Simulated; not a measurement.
Sr₃Ga: from a trial structure to a relaxed crystal

The calculation used DFT PBE, scalar-relativistic, plane waves, PAW. Cutoff 420 eV, Γ-centred k mesh, Gaussian smearing, no spin polarisation in the final step.

The start puts Sr₃Ga on the Na3As structure type (P6_3/mmc, No. 194), with Ga in place of As, Sr in place of Na, at a guessed volume.

```xyz
8
Lattice="5.6085 0.0000 0.0000 -2.8043 4.8571 0.0000 0.0000 0.0000 9.7982" Properties=species:S:1:pos:R:3 pbc="T T T"
Sr    0.0000    0.0000    2.4496
Sr    0.0000    0.0000    7.3487
Sr    0.0000    3.2381    5.7153
Sr    2.8043    1.6190    0.8162
Sr    0.0000    3.2381    8.9821
Sr    2.8043    1.6190    4.0829
Ga    0.0000    3.2381    2.4496
Ga    2.8043    1.6190    7.3487
```

Cell and atoms relax at zero pressure; the relaxation can't lower the symmetry of the start. After a coarse first stage the cell is made exact in the group found at 0.06 Å.

Formation energies are uncorrected and refer to the elements' standard structures at the same level.

Problem. What does it relax into?

Solution. It keeps P6_3/mmc (No. 194). The result has the Na3As structure. Conventional cell: a = 5.917 Å, c = 10.497 Å. Sr on Wyckoff site b (2 atoms of the primitive cell) has 3 Ga at 3.42 Å and 6 Sr at 3.92 Å; Sr on Wyckoff site f (4 atoms of the primitive cell) has 1 Ga at 3.32 Å, 7 Sr at 3.69–3.92 Å and 3 Ga at 3.92 Å; Ga has 5 Sr at 3.32–3.42 Å and 6 Sr at 3.92 Å.

```
Sr Ga
1.0
     5.91744    0.00000    0.00000
    -2.95872    5.12465    0.00000
     0.00000    0.00000   10.49667
Sr Ga
6 2
Direct
  0.00000 0.00000 0.25000
  0.00000 0.00000 0.75000
  0.33333 0.66667 0.56655
  0.66667 0.33333 0.06655
  0.33333 0.66667 0.93345
  0.66667 0.33333 0.43345
  0.33333 0.66667 0.25000
  0.66667 0.33333 0.75000
```

Problem. What are its volume, energy, density and gap?

Solution. The volume per atom is 39.79 Å³. The density is 3.47 g/cm³. The energy over the elements is -0.13 eV/atom and the gap on the 6×6×4 mesh is 0 eV (a metal).

The final run used a 6×6×4 mesh on its 8-atom cell and 0.10 eV smearing. The k mesh leaves about 4 meV/atom of noise in metals. A structure relaxed within its symmetry needn't be a true minimum. The steps took of the order of 3 core-minutes in all.